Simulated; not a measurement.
# The perfect (7,7) C nanotube

Aim: is the (7,7) C nanotube a metal or a semiconductor?

Program: an electronic-structure code. Level of theory: DFT PBE, plane waves, PAW; relaxation of a wire's period, in the first sound run; inputs show where later runs differ. Results are calculated unless marked as measured.

### 1. Set-up

The cell holds 28 atoms: 28 C. Its edges and angles: a = 16.292 Å, b = 16.265 Å, c = 2.460 Å, α = 90.0°, β = 90.0°, γ = 90.0°. Vacuum lies along a and b. The structure's axis is c.

### 2. Relaxation of atoms and period

Band widths follow the bond lengths, so the wire is relaxed first. The atoms and the third cell vector are free; the box across stays fixed as vacuum. A Fermi-Dirac smearing is set since the result may be a metal. The pressure printed is a third of the stress's trace over the whole box, vacuum included; only the stress along the axis is relaxed.

Contents of input.yaml:

```yaml
crystal:
  lattice:
    - [16.292, 0.0, 0.0]
    - [0.0, 16.265, 0.0]
    - [0.0, 0.0, 2.4595121467]
  atoms:
    - { symbol: C, position: [0.778366642, 0.586021383, 0.0] }
    - { symbol: C, position: [0.791308667, 0.500014118, 0.0] }
    - { symbol: C, position: [0.208691382, 0.500014118, 0.5] }
    - { symbol: C, position: [0.221633408, 0.414006852, 0.5] }
    - { symbol: C, position: [0.259309529, 0.664386526, 0.5] }
    - { symbol: C, position: [0.318372057, 0.728146459, 0.5] }
    - { symbol: C, position: [0.318372057, 0.271881776, 0.5] }
    - { symbol: C, position: [0.393573027, 0.228392403, 0.5] }
    - { symbol: C, position: [0.478230503, 0.790990424, 0.5] }
    - { symbol: C, position: [0.564822296, 0.784490494, 0.5] }
    - { symbol: C, position: [0.564822296, 0.215537741, 0.5] }
    - { symbol: C, position: [0.645654346, 0.247314645, 0.5] }
    - { symbol: C, position: [0.71354437, 0.698483228, 0.5] }
    - { symbol: C, position: [0.762460043, 0.626618016, 0.5] }
    - { symbol: C, position: [0.762460043, 0.37341022, 0.5] }
    - { symbol: C, position: [0.78805499, 0.456524744, 0.5] }
    - { symbol: C, position: [0.211945059, 0.543503491, 0.0] }
    - { symbol: C, position: [0.237540007, 0.626618016, 0.0] }
    - { symbol: C, position: [0.237540007, 0.37341022, 0.0] }
    - { symbol: C, position: [0.286455679, 0.301545007, 0.0] }
    - { symbol: C, position: [0.354345704, 0.75271359, 0.0] }
    - { symbol: C, position: [0.435177754, 0.784490494, 0.0] }
    - { symbol: C, position: [0.435177754, 0.215537741, 0.0] }
    - { symbol: C, position: [0.521769547, 0.209037811, 0.0] }
    - { symbol: C, position: [0.606427023, 0.771635832, 0.0] }
    - { symbol: C, position: [0.681627993, 0.728146459, 0.0] }
    - { symbol: C, position: [0.681627993, 0.271881776, 0.0] }
    - { symbol: C, position: [0.74069052, 0.335641709, 0.0] }
kpoints:
  mp_grid: { grid: [1, 1, 33] }
scf:
  occupations: { method: fermi_dirac, width: 0.05 }
hamiltonian:
  xc: pbe
relax:
  cell: { fix: [a, b, alpha, beta, gamma] }
  max_steps: 60
```

On the command line:

```console
dft run input.yaml --threads 4 --pin off --max-ram 16384MiB --backend cpu --events-out ev --progress --plain --runs-dir out
```

Numbers of over 12 decimals in the logs are rounded to 6 here.

Output:

```text
Engine: dft, aarch64-unknown-linux-gnu
Pseudopotentials: kind: paw
Pseudopotential: C, paw, valence charge 4, recommended cutoff 420 eV (normal), C.paw
Functional definition: PBE
  parameter kappa = 0.804
  parameter beta = 0.066725
  exchange = pbe_x(kappa = kappa, mu = beta*pi^2/3)
  correlation = pbe_c(beta = beta)
Crystal: 28 atoms, lattice volume = 651.745 Å³
Basis set: ecut = 420 eV, 12657 PW (Γ), exchange–correlation on 240×240×36 points (8 copies of the dense FFT grid, shifted against one another)
Bands: 84, of which v1, the nominal top of the filled ones, is band 56 counted from 1 (55 counted from 0)
Symmetry: 4 space group operations
Space group: P21/m (ITA 11), of the structure as read, at distance tolerance 8.7e-5 Å
k-points: 17 of 33
Non-local potential: C, projectors of the file, l = 0: 2, l = 1: 2, l = 2: 1
PAW form: soft (Blöchl's): semilocal exchange-correlation on the pseudo side does not see the compensation charge
PAW one-centre angular grid: C, 110 points (default); XC on 64 Gauss nodes
Initial density: superposition of atomic densities (neutral atoms: chi_scale 0, normalization atom), corrected by the library's trained network
Initial wavefunctions: pseudopotential atomic-orbital guess
Functional: x = pbe(κ = 0.804, μ = 0.219515), c = pbe(β = 0.066725)
SCF iter   1: F=—  HF=-7023.899949 eV  |F-HF|=—  |Δ(HF+E_count)|=         —  Δρ=2.74e-3  dr2=8.49e-2  ethr=1.77e-3  ⟨swp⟩=12.5  Hψ=9427  notcnv=0  defer=209
preconditioner: auto → Resta (q_TF=auto, 2.034 Å⁻¹)  ε∞=2.1  [insulator: Δε(μ)=0.288 eV  Ē_g=14.514 eV  σ=0.050 eV  W_gap=0.89  n_scr=88 (ndim 8)  ℏωp=15.4 eV  f_vac=0.589  D(μ)=0.27/eV (n_scr^D=0)  ε∞_Penn≈2.1  vacuum switching on, ρ_ref=1.5e-2 e/Å³]
SCF iter   2: F=—  HF=-7023.892829 eV  |F-HF|=—  |Δ(HF+E_count)|=   7.12e-3  Δρ=1.26e-3  dr2=7.77e-3  ethr=7.58e-5  ⟨swp⟩=2.2  Hψ=2331  notcnv=0  defer=364
SCF iter   3: F=—  HF=-7023.895068 eV  |F-HF|=—  |Δ(HF+E_count)|=   2.24e-3  Δρ=4.50e-4  dr2=9.79e-4  ethr=6.94e-6  ⟨swp⟩=2.4  Hψ=1866  notcnv=0  defer=364
SCF iter   4: F=—  HF=-7023.898200 eV  |F-HF|=—  |Δ(HF+E_count)|=   3.13e-3  Δρ=5.44e-5  dr2=2.16e-5  ethr=8.74e-7  ⟨swp⟩=3.2  Hψ=2055  notcnv=0  defer=364
SCF iter   5: F=—  HF=-7023.898296 eV  |F-HF|=—  |Δ(HF+E_count)|=   9.59e-5  Δρ=3.72e-5  dr2=4.80e-5  ethr=1.93e-8  ⟨swp⟩=2.4  Hψ=2398  notcnv=0  defer=364
SCF iter   6: F=—  HF=-7023.898289 eV  |F-HF|=—  |Δ(HF+E_count)|=   7.39e-6  Δρ=8.23e-6  dr2=2.36e-6  ethr=1.93e-8  ⟨swp⟩=2.0  Hψ=1626  notcnv=0  defer=364
SCF iter   7: F=—  HF=-7023.898289 eV  |F-HF|=—  |Δ(HF+E_count)|=   7.67e-8  Δρ=4.08e-6  dr2=3.26e-7  ethr=2.11e-9  ⟨swp⟩=2.0  Hψ=1624  notcnv=0  defer=364
SCF iter   8: F=-7023.898289 eV  HF=-7023.898289 eV  |F-HF|=4.44e-9  |Δ(HF+E_count)|=   2.67e-7  Δρ=1.06e-6  dr2=1.55e-8  ethr=8.93e-11  ⟨swp⟩=4.0  Hψ=4124  notcnv=0
SCF 1 converged in 8 iterations: F = -7023.898289 eV  dr2 = 1.55e-8
  greatest PAW one-centre occupation: 0.675 electrons in one spin orbital (limit 2), on the C atom at site 23 (counted from 0), in its partial waves of l = 0
relax step   1: F+E_penalty+E_count = -7023.89828910 eV  Δ(F+E_penalty+E_count) = +0.000e0 eV  max|allowed force component| = 1.103e-1 eV/Å  Δτ_max = 0.0000 Å  P = +1.746 GPa  Ω = 651.745 Å³  fix = [a, b, alpha, beta, gamma]  reactions: a +1.770, b +1.769 GPa; gamma -0.000 GPa/rad  (8 SCF iters, dr2 threshold 1.00e-7 eV, accepted)
Crystal: 28 atoms, lattice volume = 652.709 Å³
Basis set: ecut = 420 eV, 12713 PW (Γ), exchange–correlation on 240×240×36 points (8 copies of the dense FFT grid, shifted against one another)
Initial density: handed on by an earlier stage of this run
Initial wavefunctions: those handed on with the density
iter 1 solved again at ethr=2.28e-4 eV; its pass at ethr=3.10e-3 eV (dr2=2.56e-1 eV) is discarded
SCF iter   1: F=—  HF=-7024.033932 eV  |F-HF|=—  |Δ(HF+E_count)|=         —  Δρ=6.74e-3  dr2=2.54e-1  ethr=2.28e-4  ⟨swp⟩=5.5  Hψ=6453  notcnv=0
preconditioner: auto → Resta (q_TF=auto, 2.034 Å⁻¹)  ε∞=2.2  [insulator: Δε(μ)=0.248 eV  Ē_g=14.269 eV  σ=0.050 eV  W_gap=0.85  n_scr=88 (ndim 8)  ℏωp=15.4 eV  f_vac=0.588  D(μ)=0.37/eV (n_scr^D=0)  ε∞_Penn≈2.2  vacuum switching on, ρ_ref=1.5e-2 e/Å³]
SCF iter   2: F=—  HF=-7023.963609 eV  |F-HF|=—  |Δ(HF+E_count)|=   7.03e-2  Δρ=2.54e-3  dr2=1.84e-2  ethr=2.27e-4  ⟨swp⟩=3.4  Hψ=2656  notcnv=0
SCF iter   3: F=—  HF=-7023.959949 eV  |F-HF|=—  |Δ(HF+E_count)|=   3.66e-3  Δρ=8.73e-4  dr2=2.68e-3  ethr=1.64e-5  ⟨swp⟩=1.9  Hψ=2007  notcnv=0  defer=1
SCF iter   4: F=—  HF=-7023.959497 eV  |F-HF|=—  |Δ(HF+E_count)|=   4.51e-4  Δρ=5.63e-5  dr2=2.66e-5  ethr=2.39e-6  ⟨swp⟩=2.2  Hψ=1856  notcnv=0  defer=1
SCF iter   5: F=—  HF=-7023.959521 eV  |F-HF|=—  |Δ(HF+E_count)|=   2.36e-5  Δρ=4.35e-5  dr2=9.38e-5  ethr=2.50e-9  ⟨swp⟩=5.0  Hψ=5172  notcnv=0
SCF iter   6: F=-7023.959506 eV  HF=-7023.959506 eV  |F-HF|=8.07e-8  |Δ(HF+E_count)|=   1.47e-5  Δρ=4.48e-6  dr2=1.51e-7  ethr=2.50e-9  ⟨swp⟩=3.4  Hψ=5052  notcnv=0
SCF 2 converged in 6 iterations: F = -7023.959506 eV  dr2 = 1.51e-7
  greatest PAW one-centre occupation: 0.672 electrons in one spin orbital (limit 2), on the C atom at site 16 (counted from 0), in its partial waves of l = 0
relax step   2: F+E_penalty+E_count = -7023.95950621 eV  Δ(F+E_penalty+E_count) = -6.122e-2 eV  max|allowed force component| = 4.538e-2 eV/Å  Δτ_max = 0.0288 Å  P = +0.552 GPa  Ω = 652.709 Å³  energy of the carried Pulay correction = -1.246e-3 eV  fix = [a, b, alpha, beta, gamma]  reactions: a +0.499, b +0.498 GPa; gamma -0.001 GPa/rad  (6 SCF iters, dr2 threshold 2.80e-6 eV, accepted)
Crystal: 28 atoms, lattice volume = 653.555 Å³
Basis set: ecut = 420 eV, 12721 PW (Γ), exchange–correlation on 240×240×36 points (8 copies of the dense FFT grid, shifted against one another)
iter 1 solved again at ethr=2.90e-5 eV; its pass at ethr=3.10e-3 eV (dr2=3.25e-2 eV) is discarded
SCF iter   1: F=—  HF=-7023.975170 eV  |F-HF|=—  |Δ(HF+E_count)|=         —  Δρ=2.46e-3  dr2=3.44e-2  ethr=2.90e-5  ⟨swp⟩=2.1  Hψ=5212  notcnv=0
preconditioner: auto → Resta (q_TF=auto, 2.033 Å⁻¹)  ε∞=2.2  [insulator: Δε(μ)=0.234 eV  Ē_g=14.264 eV  σ=0.050 eV  W_gap=0.82  n_scr=88 (ndim 8)  ℏωp=15.4 eV  f_vac=0.587  D(μ)=0.41/eV (n_scr^D=0)  ε∞_Penn≈2.2  vacuum switching on, ρ_ref=1.5e-2 e/Å³]
SCF iter   2: F=—  HF=-7023.965461 eV  |F-HF|=—  |Δ(HF+E_count)|=   9.71e-3  Δρ=9.35e-4  dr2=2.59e-3  ethr=2.90e-5  ⟨swp⟩=2.0  Hψ=2032  notcnv=0
SCF iter   3: F=—  HF=-7023.964907 eV  |F-HF|=—  |Δ(HF+E_count)|=   5.54e-4  Δρ=3.13e-4  dr2=3.47e-4  ethr=2.31e-6  ⟨swp⟩=2.1  Hψ=2172  notcnv=0
[...]
relax step   4: F+E_penalty+E_count = -7023.96496132 eV  Δ(F+E_penalty+E_count) = -4.926e-5 eV  max|allowed force component| = 7.621e-3 eV/Å  Δτ_max = 0.0009 Å  P = -0.005 GPa  Ω = 653.547 Å³  energy of the carried Pulay correction = -2.328e-3 eV  fix = [a, b, alpha, beta, gamma]  reactions: a -0.017, b -0.017 GPa; gamma -0.001 GPa/rad  (6 SCF iters, dr2 threshold 1.98e-8 eV, accepted)
Initial wavefunctions: pseudopotential atomic-orbital guess (no wavefunctions were taken with the density)
iter 1 solved again at ethr=5.46e-7 eV; its pass at ethr=3.10e-3 eV (dr2=6.12e-4 eV) is discarded
SCF iter   1: F=—  HF=-7023.967224 eV  |F-HF|=—  |Δ(HF+E_count)|=         —  Δρ=1.25e-5  dr2=1.45e-7  ethr=5.46e-7  ⟨swp⟩=13.4  Hψ=17247  notcnv=0  defer=26
eigensolver tolerance schedule: the retry pair's looser diagonalisation over-reported the residual by 4216.16 of it (diagonalisation noise at 2.89 of the residual, at the tolerance the schedule requests for it); recorded, not acted on — ethr = c·dr2/N_el stays at c = 1.0e-1
preconditioner: auto → Resta (q_TF=auto, 2.033 Å⁻¹)  ε∞=2.2  [insulator: Δε(μ)=0.227 eV  Ē_g=14.286 eV  σ=0.050 eV  W_gap=0.81  n_scr=88 (ndim 8)  ℏωp=15.4 eV  f_vac=0.587  D(μ)=0.43/eV (n_scr^D=0)  ε∞_Penn≈2.2  vacuum switching on, ρ_ref=1.5e-2 e/Å³]
SCF iter   2: F=—  HF=-7023.967311 eV  |F-HF|=—  |Δ(HF+E_count)|=   8.69e-5  Δρ=6.53e-6  dr2=4.61e-8  ethr=1.30e-10  ⟨swp⟩=3.6  Hψ=3490  notcnv=0  defer=15
SCF iter   3: F=—  HF=-7023.967318 eV  |F-HF|=—  |Δ(HF+E_count)|=   6.74e-6  Δρ=2.60e-6  dr2=1.70e-8  ethr=4.11e-11  ⟨swp⟩=2.9  Hψ=2402  notcnv=0  defer=15
SCF iter   4: F=—  HF=-7023.967319 eV  |F-HF|=—  |Δ(HF+E_count)|=   1.67e-6  Δρ=5.72e-7  dr2=7.51e-9  ethr=1.52e-11  ⟨swp⟩=2.8  Hψ=2434  notcnv=0  defer=15
SCF iter   5: F=—  HF=-7023.967319 eV  |F-HF|=—  |Δ(HF+E_count)|=   9.84e-9  Δρ=2.38e-7  dr2=4.64e-10  ethr=6.71e-12  ⟨swp⟩=1.9  Hψ=1332  notcnv=0  defer=15
SCF iter   6: F=-7023.967319 eV  HF=-7023.967319 eV  |F-HF|=4.55e-12  |Δ(HF+E_count)|=  4.06e-10  Δρ=1.27e-7  dr2=1.19e-10  ethr=1.00e-12  ⟨swp⟩=4.2  Hψ=4151  notcnv=0
SCF 5 converged in 6 iterations: F = -7023.967319 eV  dr2 = 1.19e-10
relax step   5: F+E_penalty+E_count = -7023.96731946 eV  Δ(F+E_penalty+E_count) = -2.358e-3 eV  max|allowed force component| = 7.828e-3 eV/Å  Δτ_max = 0.0000 Å  P = +0.001 GPa  Ω = 653.547 Å³  fix = [a, b, alpha, beta, gamma]  reactions: a -0.006, b -0.006 GPa; gamma -0.000 GPa/rad  stress off target by 1.54e-2 GPa on what of the cell is left free  SCF on the basis re-selected at this cell (its energy is not comparable with the rows above)  (6 SCF iters)
basis re-selected at this cell: Δ(F+E_penalty+E_count) = -2.358e-3 eV, ΔP = +0.006 GPa vs the last step (what re-selecting the basis moved, of the pressure what is left beyond the Pulay correction that the steps carried, after the strain that the cell walked since its last selection, with what the two solves' SCF thresholds leave and, on support functions, any second-order correction that the steps lacked; it is no m [...]
SCF converged after 6 iterations
Free energy (F): -7023.967319 eV
Harris-Foulkes:  -7023.967319 eV  (|F-HF|=4.55e-12)
Internal energy: -7023.963262 eV  (E = F + TS)
E sigma→0 (E₀):  -7023.965291 eV
Entropy (-TS):   -0.004057 eV (-0.145 meV/atom)
Fermi energy:    0.043639 eV
--- Per-component energies (eV) ---
  E_band       = -1026.146019
  E_kinetic    = 2540.954010
  E_local      = -22048.299711  (includes V_loc(G=0)·N_el)
  E_nonlocal   = 763.520224
  E_hartree    = 9784.383910
  E_xc         = -1341.926420
  E_vxc        = -1661.158197  (∫ρ·V_xc dr)
  E_paw        = -2781.171870  (= ΣΔE_a)
  E_vpaw       = -189.930933  (= ΣTr[D̂ρ^β])
  E_aug_tail   = 0.000211  (compensation charges beyond the density's cutoff)
  E_ewald      = 6058.576383
  E_smearing   = -0.004057  (= −TS)
  E_closure    = 0.000000  (closes the sum)
  Σ components = -7023.967319   (vs F -7023.967319, Δ=0.00e0)
--- Forces (eV/Å), atoms counted from 1 ---
  atom   1  C      0.00202793    -0.00743865     0.00000000
  atom   2  C     -0.00014777     0.00782797     0.00000000
  atom   3  C      0.00014777    -0.00782797     0.00000000
  atom   4  C     -0.00202793     0.00743865     0.00000000
  atom   5  C      0.00448583     0.00620231     0.00000000
  atom   6  C     -0.00567073    -0.00475941     0.00000000
  atom   7  C      0.00622514    -0.00462422     0.00000000
  atom   8  C     -0.00700569     0.00299884     0.00000000
  atom   9  C      0.00759158     0.00027765     0.00000000
  atom  10  C     -0.00742585     0.00140223     0.00000000
  atom  11  C      0.00734699     0.00198754     0.00000000
  atom  12  C     -0.00677765    -0.00365069     0.00000000
  atom  13  C      0.00497926    -0.00569372     0.00000000
  atom  14  C     -0.00355381     0.00686715     0.00000000
  atom  15  C      0.00309847     0.00701421     0.00000000
  atom  16  C     -0.00138264    -0.00765364     0.00000000
  atom  17  C      0.00138264     0.00765364     0.00000000
  atom  18  C     -0.00309847    -0.00701421     0.00000000
  atom  19  C      0.00355381    -0.00686715     0.00000000
  atom  20  C     -0.00497926     0.00569372     0.00000000
  atom  21  C      0.00677765     0.00365069     0.00000000
  atom  22  C     -0.00734699    -0.00198754     0.00000000
  atom  23  C      0.00742585    -0.00140223     0.00000000
  atom  24  C     -0.00759158    -0.00027765     0.00000000
  atom  25  C      0.00700569    -0.00299884     0.00000000
  atom  26  C     -0.00622514     0.00462422     0.00000000
  atom  27  C      0.00567073     0.00475941     0.00000000
  atom  28  C     -0.00448583    -0.00620231     0.00000000
  max |Σ_I F_I| component: 8.67e-19 eV/Å
--- Stress (GPa, compression-positive) ---
       -0.005897       0.000354       0.000000
        0.000354      -0.005992       0.000000
        0.000000       0.000000       0.015363
  P = ⅓ Tr σ = 0.0012 GPa (0.012 kbar)
--- Relaxed structure (4 steps of the walk, 4 accepted, 1 SCFs on fresh bases) ---
  F+E_penalty+E_count = -7023.96731946 eV   max|allowed force component| = 7.828e-3 eV/Å   (the final SCF, on the basis selected at the relaxed cell)
  cell:  # Å, volume = 653.5469 Å³
    - [16.292, 0, 0.0]
    - [0, 16.265, 0.0]
    - [0.0, 0.0, 2.466314]
  atoms:
    - { symbol: C, position: [0.780661, 0.586715, 0.0] }
    - { symbol: C, position: [0.793690, 0.500035, 0.0] }
    - { symbol: C, position: [0.206310, 0.499994, 0.500000] }
    - { symbol: C, position: [0.219339, 0.413313, 0.500000] }
    - { symbol: C, position: [0.257365, 0.665772, 0.500000] }
    - { symbol: C, position: [0.316878, 0.730038, 0.500000] }
    - { symbol: C, position: [0.316872, 0.269948, 0.500000] }
    - { symbol: C, position: [0.392650, 0.226102, 0.500000] }
    - { symbol: C, position: [0.478090, 0.793455, 0.500000] }
    - { symbol: C, position: [0.565358, 0.786906, 0.500000] }
    - { symbol: C, position: [0.565364, 0.213141, 0.500000] }
    - { symbol: C, position: [0.646818, 0.245186, 0.500000] }
    - { symbol: C, position: [0.715335, 0.700131, 0.500000] }
    - { symbol: C, position: [0.764615, 0.627694, 0.500000] }
    - { symbol: C, position: [0.764605, 0.372378, 0.500000] }
    - { symbol: C, position: [0.790402, 0.456140, 0.500000] }
    - { symbol: C, position: [0.209598, 0.543888, 0.0] }
    - { symbol: C, position: [0.235395, 0.627650, 0.0] }
    - { symbol: C, position: [0.235385, 0.372335, 0.0] }
    - { symbol: C, position: [0.284665, 0.299897, 0.0] }
    - { symbol: C, position: [0.353182, 0.754843, 0.0] }
    - { symbol: C, position: [0.434636, 0.786887, 0.0] }
    - { symbol: C, position: [0.434642, 0.213122, 0.0] }
    - { symbol: C, position: [0.521910, 0.206573, 0.0] }
    - { symbol: C, position: [0.607350, 0.773926, 0.0] }
    - { symbol: C, position: [0.683128, 0.730080, 0.0] }
    - { symbol: C, position: [0.683122, 0.269991, 0.0] }
    - { symbol: C, position: [0.742635, 0.334256, 0.0] }
```

Wall time 98 s (4 threads of Arm Neoverse V1, shared host); peak memory 1.9 GiB.

Step by step:

```
step  energy less that of the first step (eV)  largest force component (eV/Å)  pressure (GPa)  volume (Å³)
   1                                   0.0000                          0.1103            1.75       651.74
   2                                  -0.0612                          0.0454            0.55       652.71
   3                                  -0.0666                          0.0178            0.01       653.55
   4                                  -0.0667                          0.0076           -0.01       653.55
  5*                                  -0.0690                          0.0078            0.00       653.55
```

Relaxation steps marked * repeat the geometry before them on a plane-wave basis chosen anew for their cell, so energy and pressure can jump there.

The run keeps the 4 symmetry operations that it works with, so distortions that break them were not tested.

```
cell as run  before  after  change
      c (Å)   2.460  2.466  +0.3 %
```

The atoms that moved most (Å, along periodic axes as changes of fractional coordinates times the final cell, across vacuum about the mean position):

```
atom      dx      dy     dz  length
 C10   0.009   0.039  0.000   0.040
 C23  -0.009  -0.039  0.000   0.040
 C25   0.015   0.037  0.000   0.040
  C8  -0.015  -0.037  0.000   0.040
  C9  -0.002   0.040  0.000   0.040
 C24   0.002  -0.040  0.000   0.040
 C22  -0.009   0.039  0.000   0.040
 C11   0.009  -0.039  0.000   0.040
```

This step gave:

* energy at zero smearing: -7023.9653 eV
* cell length along the wire: 2.466 Å

The cell's length comes to 2.466 Å with spin left out.

(Part 1 of 4 ends here.)

[Logs are printed without paths, hosts, clocks, repeated set-up lines and the standing remarks that a program may print on its own settings, such as how far it seeks lower states.]

[Hosts, paths, dates, database ids (printed as entryN), source tags and the programs' standing remarks are cut or masked in the printed files.]
